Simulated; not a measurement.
Pressure against volume in Ta2H3

It was reached by relaxing an invented guess, and it needn't be the stable form of this composition.

All numbers below come from DFT PBE, scalar-relativistic, plane waves, PAW. Plane waves to 420 eV, a 14×14×8 mesh through Γ for the 5-atom cell and 0.10 eV Gaussian smearing; no spin polarisation.

```cif
data_structure
_symmetry_space_group_name_H-M 'C2/m'
_symmetry_Int_Tables_number 12
_cell_length_a 5.4487
_cell_length_b 2.9810
_cell_length_c 5.3732
_cell_angle_alpha 90.000
_cell_angle_beta 90.698
_cell_angle_gamma 90.000
_cell_volume 87.27
loop_
_atom_site_label
_atom_site_type_symbol
_atom_site_symmetry_multiplicity
_atom_site_Wyckoff_symbol
_atom_site_fract_x
_atom_site_fract_y
_atom_site_fract_z
_atom_site_occupancy
Ta1 Ta 4 i 0.66675 0.00000 0.26648 1
H1 H 2 c 0.00000 0.00000 0.50000 1
H2 H 4 i 0.66069 0.00000 0.89288 1
```

The cell was set to several volumes, with shape and atoms relaxed at each where symmetry leaves them free. Pressure is positive in compression, and energies count from the lowest row. No row has a gap on its mesh.

| row | V (Å³/atom) | P (GPa) | ΔE (meV/atom) |
| --- | --- | --- | --- |
| 1 | 7.680 | 33.81 | 99.3 |
| 2 | 7.941 | 23.33 | 52.8 |
| 3 | 8.203 | ? | ? |
| 4 | 8.465 | 6.62 | 5.3 |
| 5 | 8.727 | 0.01 | 0.0 |
| 6 | 8.989 | -5.63 | 4.7 |
| 7 | 9.250 | -10.43 | 18.0 |
| 8 | 9.599 | -15.63 | 46.7 |

Question: Find B = −V·ΔP/ΔV from rows 4 and 6 and from rows 1 and 2, and from the two its slope B′ and its value B0 at zero pressure.

Answer: Rows 4 and 6 give −(8.465 + 8.989)/2 × (-5.63 − (6.62))/(8.989 − 8.465) = 204.0 GPa at a mean pressure of 0.50 GPa. Rows 1 and 2 give −(7.680 + 7.941)/2 × (23.33 − (33.81))/(7.941 − 7.680) = 313.6 GPa at a mean pressure of 28.57 GPa. So B′ = (313.6 − 204.0)/(28.57 − (0.50)) = 3.90 and B0 = 204.0 − 3.90 × (0.50) = 202.1 GPa. A third-order Birch–Murnaghan fit to all the energies gives B0 = 202.5 GPa and B′ = 4.2.

Question: Estimate the pressure and energy of row 3.

Answer: From row 5, V0 = 8.727 × (1 + (0.01)/202.1) = 8.727 Å³/atom. Murnaghan's form P = (B0/B′)·[(V0/V)^B′ − 1] gives (202.1/3.90) × [(8.727/8.203)^3.90 − 1] = 14.15 GPa; the computed pressure is 14.33 GPa, so the estimate is off by -0.18 GPa. The work of compression from row 4, with the mean of the two pressures, gives ΔE = 5.3 + (14.15 + 6.62)/2 × (8.465 − 8.203)/160.2 × 1000 = 22.3 meV/atom (1 eV/Å³ = 160.2 GPa); the computed value is 22.2 meV/atom.

These runs have no spin–orbit coupling, which can matter for Ta. The cell is a metal run without spin; a magnetic state may lie lower. All volumes keep the k mesh of the relaxed cell. A later test with randomly moved atoms came back to the same energy, though modes that don't fit the test's cell weren't probed.

Wall times with 5 atoms in the input, where recorded: PBE fixed-volume relaxation (7 runs), 87 to 98 s each; PBE cell relaxation, 2.5 min. They ran on one thread of Arm Neoverse V1. Launch command: `dft run input.yaml --threads 1 --pin off --max-ram 2560MiB --backend cpu --events-out ev --progress --plain --runs-dir out`. Each time covers all that its run computed. The hosts were shared, and the program was a development build.
